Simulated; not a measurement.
Method: DFT PBE, scalar-relativistic, plane waves, PAW. All cells share a 420 eV cutoff and Γ-centred k meshes spaced at most about 0.3 Å⁻¹ (about 0.25 or finer for metals, 2π included). Collinear spin in cells that started with moments and kept them past the coarse steps, no spin elsewhere.

All energies are static (0 K, no zero-point motion). All come from trial cells, and lower structures may exist.

Question: These unrelaxed guesses for TiGaSe₃ are each relaxed within their symmetry. Order them by the energy at which they end, lowest first.
A.

Space group Pm-3m (No. 221). a = 4.796 Å, b = 4.796 Å, c = 4.796 Å, α = 90.00°, β = 90.00°, γ = 90.00°
| atom | site | symmetry | x | y | z |
| --- | --- | --- | --- | --- | --- |
| Ti | 1a | m-3m | 0.0000 | 0.0000 | 0.0000 |
| Ga | 1b | m-3m | 0.5000 | 0.5000 | 0.5000 |
| Se | 3c | 4/mm.m | 0.0000 | 0.5000 | 0.5000 |

B.

Space group Pm-3m (No. 221). a = 4.934 Å, b = 4.934 Å, c = 4.934 Å, α = 90.00°, β = 90.00°, γ = 90.00°
```json
{"atom": "Ti", "site": "1a", "symmetry": "m-3m", "x": "0.0000", "y": "0.0000", "z": "0.0000"}
{"atom": "Ga", "site": "1b", "symmetry": "m-3m", "x": "0.5000", "y": "0.5000", "z": "0.5000"}
{"atom": "Se", "site": "3d", "symmetry": "4/mm.m", "x": "0.5000", "y": "0.0000", "z": "0.0000"}
```

C.

Space group P4/mmm (No. 123). a = 4.257 Å, b = 4.257 Å, c = 7.712 Å, α = 90.00°, β = 90.00°, γ = 90.00°
```tsv
atom	site	symmetry	x	y	z
Ti	1d	4/mmm	0.5000	0.5000	0.5000
Ga	1b	4/mmm	0.0000	0.0000	0.5000
Se	2g	4mm	0.0000	0.0000	0.7416
Se	1c	4/mmm	0.5000	0.5000	0.0000
```

Answer: B (ends in Pm-3m, cubic perovskite type, 0 meV/atom), A (ends in Pm-3m, cubic perovskite type, 0.70 eV/atom), C (ends in P4/mmm, 0.90 eV/atom).

In Pm-3m at 24.9 Å³/atom, P4/mmm an odd number of electrons in the primitive cell allows no gap without spin; a larger cell or a magnetic state could open one. Another magnetic order may lie lower. Cells relaxed within their symmetry can be saddle points. Some candidate types were left out of the draw beforehand, so a known form may be missing.

Timing: 3 of the runs behind this (PBE cell relaxation; inputs of 5 atoms) needed 21 to 70 s of wall time each, on one thread of Intel Xeon Gold 6455B (Sapphire Rapids). Launch command: `dft run input.yaml --threads 1 --pin off --max-ram 2560MiB --backend cpu --events-out ev --progress --plain --runs-dir out`. The hosts were shared, and the program was a development build.
